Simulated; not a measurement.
**Quadrupolar parameters in Mo2C under strain**

The cell is a structure deposited in the COD, relaxed with PBE at fixed cell and then changed (z stretched by 3 %, ions relaxed).

```xyz
12
Lattice="4.7350 0.0000 0.0000 0.0000 6.0250 0.0000 0.0000 0.0000 5.3663" Properties=species:S:1:pos:R:3 pbc="T T T"
Mo    1.1675    0.7356    0.4198
Mo    1.2000    2.2769    3.1030
Mo    3.5350    2.2769    4.9465
Mo    3.5675    0.7356    2.2633
Mo    3.5675    5.2894    4.9465
Mo    3.5350    3.7481    2.2633
Mo    1.2000    3.7481    0.4198
Mo    1.1675    5.2894    3.1030
C     0.0000    2.2726    1.3416
C     2.3675    0.7399    4.0247
C     0.0000    3.7524    4.0247
C     2.3675    5.2851    1.3416
```

Sites (sets of like atoms) are named by element and the number of their first atom in this list.

The numbers come from a DFT calculation (PBE, plane waves and PAW, scalar-relativistic, 420 eV cutoff, Γ-centred 9×7×9 k-points, Fermi–Dirac smearing 0.05 eV).

Conventions: |V_zz| ≥ |V_yy| ≥ |V_xx|, η = (V_xx − V_yy)/V_zz, C_Q = eQV_zz/h. ν_Q = 3|C_Q|/[2I(2I − 1)].

⁹⁷Mo: I = 5/2, Q = 255.0 mb. Nuclear quadrupole moments: year-2017 set (Pyykkö).

| site | atoms (order as listed) | first shell | C_Q (MHz) | η | ν_Q (MHz) |
| --- | --- | --- | --- | --- | --- |
| Mo | 1, 2, 3, 4, 5, 6, … | 3 C at 2.11–2.14 Å | -37.3 | 0.53 | 5.60 |

C has no stable isotope with a ground-state quadrupole moment in the table, so these sites are left out.

The run finds no gap above 0.1 eV (a metal, or nearly one), so the gradients can move by 10 % or more with the k-mesh. Without spin–orbit coupling (the program notes it for Mo) the gradients can shift by some per cent, and by up to a factor of two, as the program warns. At this changed cell the PBE pressure is -5 GPa.

The relaxation (4 steps) took 30 s of wall time (1.9 min of CPU time) and 1.3 GiB at its peak, on 4 threads of Intel Xeon 6975P-C (Granite Rapids) (x86_64; 16 cores open to the job, memory cap 8.0 GiB, no GPU), a shared host with a load of 0.1 a core.
